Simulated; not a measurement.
## Calculated with an electronic-structure code: TiSe, relaxation

Run with:

```bash
dft run input.yaml --threads 2 --pin off --max-ram 4096MiB --backend cpu --events-out ev --progress --plain --runs-dir out
```

The input file (plane waves):

```yaml
crystal:
  lattice:
    - [2.98913653, 2.98913653, 0.0]
    - [-2.98913653, 2.98913653, 0.0]
    - [0.0, 0.0, 5.97827306]
  atoms:
    - { symbol: Ti, position: [0.0, 0.0, 0.0], spin: 2.0 }
    - { symbol: Ti, position: [0.5, 0.5, 0.5], spin: 2.0 }
    - { symbol: Se, position: [0.5, 0.0, 0.25] }
    - { symbol: Se, position: [0.0, 0.5, 0.75] }
kpoints:
  mp_grid: { grid: [6, 6, 4], shift: [0, 0, 0] }
magnetization:
  spin_polarized: true
scf:
  occupations: { method: fermi_dirac }
  lower_state_search: "off"
hamiltonian:
  pseudopotentials: { kind: paw }
  xc: pbe
  hubbard:
    projectors: all-electron-ortho-atomic
    sites: [{ species: Ti, l: d, u_eff: 2.19 }]
basis:
  ecutwfc: 420
  fft_grid_basis: typed
relax:
  max_steps: 40
  cell: { p_target: 0.0 }
  f_tol: 0.03
output:
  forces: true
  stress: true
  eigenvalues: true
  bader: true
  populations: true
  elf: true
  write_potential: true
  volumetric_format: npy
  dos:
    e_range: [-12, 8]
    de: 0.05
    projected: { site_lists: { Se: [Se], Ti: [Ti] } }
checkpoint:
  read: saved_state
```

Origin of the cell: a known structure type with other elements, at an estimated volume, so it need not be a known compound.

The smearing width isn't typed, so it takes its default of 0.1 eV.

The saved state is a converged single point of the same cell, with its larger moments on Ti1 up, Ti2 up.

Steps («new basis» is an SCF on plane waves selected anew at the same cell):

```
step  ΔF (meV/atom)  max force component (eV/Å)  P (GPa)  volume (Å³)  SCF iterations   step was
   1            0.0                       0.000     3.94       106.83              10   accepted
   2          -24.6                       0.000    -0.31       116.29               9   accepted
   3          -24.8                       0.000    -0.03       115.54               6   accepted
   4          -25.0                       0.000    -0.03       115.54               8  new basis
```

Step 1, with forces in eV/Å:

```xyz
4
Lattice="2.989 2.989 0.000 -2.989 2.989 0.000 0.000 0.000 5.978" Properties=species:S:1:pos:R:3:forces:R:3 pbc="T T T" step=1
Ti    0.000    0.000    0.000    0.000    0.000    0.000
Ti    0.000    2.989    2.989    0.000    0.000    0.000
Se    1.495    1.495    1.495    0.000    0.000    0.000
Se   -1.495    1.495    4.484    0.000    0.000    0.000
```

Step 2, with forces in eV/Å:

```xyz
4
Lattice="3.075 3.075 0.000 -3.075 3.075 0.000 0.000 0.000 6.151" Properties=species:S:1:pos:R:3:forces:R:3 pbc="T T T" step=2
Ti    0.000    0.000    0.000    0.000    0.000    0.000
Ti    0.000    3.075    3.075    0.000    0.000    0.000
Se    1.537    1.537    1.538    0.000    0.000    0.000
Se   -1.537    1.537    4.613    0.000    0.000    0.000
```

Step 4, with forces in eV/Å:

```xyz
4
Lattice="3.068 3.068 0.000 -3.068 3.068 0.000 0.000 0.000 6.138" Properties=species:S:1:pos:R:3:forces:R:3 pbc="T T T" step=4
Ti    0.000    0.000    0.000    0.000    0.000    0.000
Ti    0.000    3.068    3.069    0.000    0.000    0.000
Se    1.534    1.534    1.534    0.000    0.000    0.000
Se   -1.534    1.534    4.603    0.000    0.000    0.000
```

* Free energy lowered by: 25.0 meV/atom
* Volume change: 8.16 %
* Final pressure: -0.03 GPa
* Relaxation steps listed: 4
* Gap on the mesh: 0.76 eV
* Site moments at the end (small spheres, which read low): Ti1 +1.6, Ti2 +1.6 μB
* Total moment: 4.00 μB

Caveats: the magnetic state was chosen at the start cell and may not be the lowest after relaxing; the relaxation held the start's symmetry, so the end may be a saddle point.

It ran for 130 s of wall time on 2 CPU thread(s) of a shared host, from a saved density.
